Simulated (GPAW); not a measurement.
**SiO in GPAW: convergence with density grid spacing (A)**

Input of the first run (density grid spacing (A) 0.2); the others differ in this setting and in those tied to it:

The input run.py:

```python
from ase import Atoms
from ase.dft.bandgap import bandgap
from ase.io import write
from ase.units import GPa
from gpaw import GPAW, PW

atoms = Atoms(['Si', 'O'],
              cell=[[2.80697, 0.0, 0.0],
                    [0.0, 2.80697, 0.0],
                    [0.0, 0.0, 2.80697]],
              scaled_positions=[[0.015733, 0.018804, 0.022143],
                                [0.485974, 0.491067, 0.531819]],
              pbc=True)

calc = GPAW(mode=PW(800),
            h=0.2,
            xc='LDA',
            kpts={'size': (6, 6, 6), 'gamma': True},
            occupations={'name': 'fermi-dirac', 'width': 0.05},
            nbands=13,
            convergence={'density': 1e-05, 'energy': 1e-05},
            maxiter=100,
            txt='gpaw.txt')
atoms.calc = calc
energy = atoms.get_potential_energy()
forces = atoms.get_forces()
stress = atoms.get_stress()
calc.write('gs.gpw')
write('result.traj', atoms)
print(f'Energy: {energy:.6f} eV')
print('Forces (eV/A):')
print(forces.round(4))
print('Stress (GPa):', (stress / GPa).round(3))
print('Fermi level:', round(calc.get_fermi_level(), 4), 'eV')
print(f'Gap: {bandgap(calc)[0]:.4f} eV, direct: {bandgap(calc, direct=True)[0]:.4f} eV')
```

Potentials or basis: the program's PAW data sets (release 1.2.1) made for this functional, pw.

Run with:

```console
$ OMP_NUM_THREADS=1 python run.py
```

The cell isn't the ideal one: atoms moved at random, drawn with an rms of 0.1 Å.

The cell was built by a generator and needn't be a form met in nature.

Hardware: 1 thread of Arm Neoverse V2 (shared host).

**Question.** The values tried are 0.24, 0.2, 0.17, 0.15, 0.13, 0.11, 0.09, loosest first. From which on does the pressure stay within 0.1 GPa of the tightest run that finished?

**Answer.** From 0.17 on.

```csv
density grid spacing (A),"energy less the tightest run, at zero smearing (meV/atom)",pressure (GPa),largest force (eV/Å),SCF cycles,CPU time (s),peak memory (GiB)
0.24,refused,-,-,-,-,-
0.2,-2.96,-6.16,0.898,10,15,0.18
0.17,-0.07,-6.28,0.871,10,22,0.18
0.15,0.00,-6.29,0.870,10,19,0.18
0.13,0.00,-6.29,0.870,10,33,0.18
0.11,0.00,-6.29,0.870,10,47,0.19
0.09,0.00,-6.29,0.870,10,52,0.2
```

Against the tightest run, the energy stays within 1 meV/atom from 0.17 on; the largest force stays within 0.005 eV/Å from 0.17 on. The tightest run that finished is the yardstick and may itself not be fully converged.

Caveat, for the tightest run too: the k mesh is coarse (spacing up to 0.37 Å⁻¹), so the values aren't converged.
